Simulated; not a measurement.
The calculation used DFT PBE, scalar-relativistic, plane waves, PAW. Several structures of Ag2PdS2 from a search were relaxed, and the powder pattern of one of them was computed from 10° to 70° in 2θ (λ = 1.5406 Å).

Cu Kα1 powder pattern (kinematic, no thermal factors).
2θ (°) (relative intensity): 16.55 (17), 26.83 (78), 30.35 (78), 30.81 (29), 31.95 (9), 33.47 (14), 34.44 (43), 35.17 (31), 35.48 (9), 38.44 (5), 40.04 (3), 42.99 (3), 44.19 (56), 45.80 (15), 46.13 (100), 48.78 (3), 50.64 (3), 51.17 (5), 52.35 (20), 53.14 (3), 55.30 (1), 55.55 (3), 55.66 (1), 59.18 (16), 60.14 (4), 61.73 (19), 62.17 (4), 63.15 (4), 63.58 (4), 64.18 (13), 64.84 (3), 65.48 (2), 66.74 (8), 66.79 (2), 69.72 (6), 69.97 (13), 69.99 (1)

Question: Which structure gives it?
A. Space group Pnnm (No. 58), orthorhombic, a = 5.204 Å, b = 10.702 Å, c = 3.492 Å. Ag is surrounded by 3 S at 2.55–2.68 Å, 1 Pd at 2.84 Å, 1 Ag at 2.86 Å and 1 Pd at 3.09 Å; around Pd lie 4 S at 2.37 Å, 2 Ag at 2.84 Å and 2 Ag at 3.09 Å; S has 2 Pd at 2.37 Å and 3 Ag at 2.55–2.68 Å.
B. Space group I-4m2 (No. 119), tetragonal, a = 4.985 Å, c = 8.762 Å. Ag on its first site is surrounded by 4 S at 2.50 Å; Pd is surrounded by 4 S at 2.50 Å; S has 3 Ag at 2.39–2.50 Å and 2 Pd at 2.50 Å; 1 more site not described.
C. Space group P-3m1 (No. 164), trigonal, a = 3.451 Å, c = 8.880 Å. Around Ag lie 3 S at 2.83 Å and 3 Ag at 2.85 Å; around Pd lie 6 S at 2.44 Å; around S lie 3 Pd at 2.44 Å and 3 Ag at 2.83 Å.

Answer: A. Its strongest line, at 2θ = 46.13°, has d = λ/(2 sin θ) = 1.966 Å and is the (1 4 1) reflection of the conventional Pnnm cell with a = 5.204 Å, b = 10.702 Å, c = 3.492 Å. The others have their strongest lines at 32.6° (I-4m2); 36.2° (P-3m1). In energy it is the lowest of those shown.

These are computed cells and needn't be stable.

Cost: 3 of the runs behind this (PBE cell relaxation; inputs of 5 to 10 atoms) took 52 s to 3.5 min of wall time each, on one thread of Intel Xeon Platinum 8488C (Sapphire Rapids). Launch command: `dft run input.yaml --threads 1 --pin off --max-ram 2560MiB --backend cpu --events-out ev --progress --plain --runs-dir out`. The hosts were shared with other jobs. The program was a development build.
